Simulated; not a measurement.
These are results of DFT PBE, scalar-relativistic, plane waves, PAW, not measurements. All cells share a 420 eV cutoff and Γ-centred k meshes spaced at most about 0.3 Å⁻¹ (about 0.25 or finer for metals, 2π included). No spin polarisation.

Each guess is relaxed in cell and atoms at zero pressure, on a coarse mesh first where it starts far from rest and then on a converged one. The steps can't lower the symmetry of the start, but it can rise. Energies are static (0 K, no zero-point motion).

Two unrelaxed guesses for Mo₂Ru₃:

A.

```
Mo Ru
1.0
     2.80930    0.00000    0.00000
    -1.40465    2.43292    0.00000
     0.00000    0.00000   22.26604
Mo Ru
4 6
Direct
  0.66667 0.33333 0.05000
  0.66667 0.33333 0.45000
  0.33333 0.66667 0.95000
  0.33333 0.66667 0.55000
  0.66667 0.33333 0.25000
  0.66667 0.33333 0.65000
  0.66667 0.33333 0.85000
  0.33333 0.66667 0.15000
  0.33333 0.66667 0.35000
  0.33333 0.66667 0.75000
```

B.

```
Mo Ru
1.0
     2.20776    1.27465    4.50657
    -2.20776    1.27465    4.50657
     0.00000   -2.54930    4.50657
Mo Ru
2 3
Cartesian
  0.0000 0.0000 10.8158
  0.0000 0.0000 2.7039
  0.0000 0.0000 5.4079
  0.0000 0.0000 0.0000
  0.0000 0.0000 8.1118
```

Question: Where do they end, and which end is lower?

Answer: A ends lower, by 194 meV/atom. A: P6_3/mmc at 15.2 Å³/atom → P6_3/mmc at 14.6 Å³/atom; B: R-3m at 15.2 Å³/atom → R-3m at 14.9 Å³/atom. Counting all near atoms (those within 1.25 times the shortest distance at each site; a plus sign parts nearer from farther groups; a slash parts the counts of unlike sites), the end of A has Mo 12, Ru 12 and the end of B has Mo 8+6, Ru 14/8+6. End of A. Conventional cell: a = 2.754 Å, c = 22.291 Å. Mo is surrounded by 3 Ru at 2.70 Å, 6 Mo at 2.75 Å and 3 Mo at 2.94 Å; Ru on a site of symmetry -6m2 has 12 Ru at 2.67–2.75 Å; around Ru on a site of symmetry 3m lie 9 Ru at 2.67–2.75 Å and 3 Mo at 2.70 Å. End of B. Conventional cell: a = 4.415 Å, c = 13.198 Å. Mo is surrounded by 2 Ru at 2.55–2.61 Å, 3 Mo at 2.64 Å, 3 Ru at 2.78 Å and 6 Ru at 3.11–3.15 Å; Ru on a site of symmetry 3m is surrounded by 1 Mo at 2.61 Å, 3 Ru at 2.66 Å, 3 Mo at 2.78 Å, 4 Ru at 2.89–2.96 Å and 3 Mo at 3.11 Å; Ru on a site of symmetry -3m is surrounded by 2 Mo at 2.55 Å, 6 Ru at 2.66 Å and 6 Mo at 3.15 Å.

Ends held by symmetry can be saddle points. Neither end is the lowest form computed: that has Mo and Ru ordered on hcp sites, space group P6_3/mmc (No. 194) and lies 59 meV/atom below the better end. Even the lowest of the cells shown lies +0.11 eV/atom against the elements. Some candidate types were left out of the draw beforehand, so a known form may be missing.
